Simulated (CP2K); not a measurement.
TePt in CP2K: the effect of functional

Crystal: TePt.

```
Pt Te
1.0
     3.55919    0.00000    0.00000
     0.00000    3.55919    0.00000
     0.00000    0.00000    3.55919
Pt Te
1 1
Direct
  0.00000 0.00000 0.00000
  0.50000 0.50000 0.50000
```

Measurements of this composition are mostly on another form, of space group No. 166.

Alike in all runs:

```yaml
Program: CP2K 2026.2
Task: single point
Potentials_or_basis: POTENTIAL_UZH Pt GTH-PBE-q18, Te GTH-PBE-q6; TZVP-MOLOPT-PBE-GTH basis
Density_cutoff: 9184 eV
k_mesh: 8 × 8 × 8
Occupations: fermi-dirac, width 0.05 eV
Spin: no spin polarisation
```

Question: One run gave: pressure -12.7 GPa. Which functional did it use?
A. RPBE
B. PBE
C. LDA
D. vdW-DF2
E. PBEsol

Answer: E.

| functional | pressure (GPa) |
| --- | --- |
| PBE | -8.6 |
| LDA | -14.0 |
| PBEsol | -12.7 |
| vdW-DF2 | 4.0 |
| RPBE | -6.9 |
| BEEF-vdW | -5.4 |
| SCAN | -11.3 |

Caveats: the basis of atomic orbitals isn't converged, which shifts pressures, moduli and gaps; the potentials were made for another functional, which shifts forces and pressure (some runs).

Not every run made on this cell is shown here.

Wall time of the runs with 2 atoms in the input: LDA single point, 19 s; RPBE single point, 20 s; PBE single point, 20 s; PBEsol single point, 21 s; vdW-DF2 single point, 21 s; BEEF-vdW single point, 22 s; SCAN single point, 39 s. They ran on one thread of Arm Neoverse V2. The times give a sense of scale, and aren't a controlled comparison. The hosts were shared with other jobs.
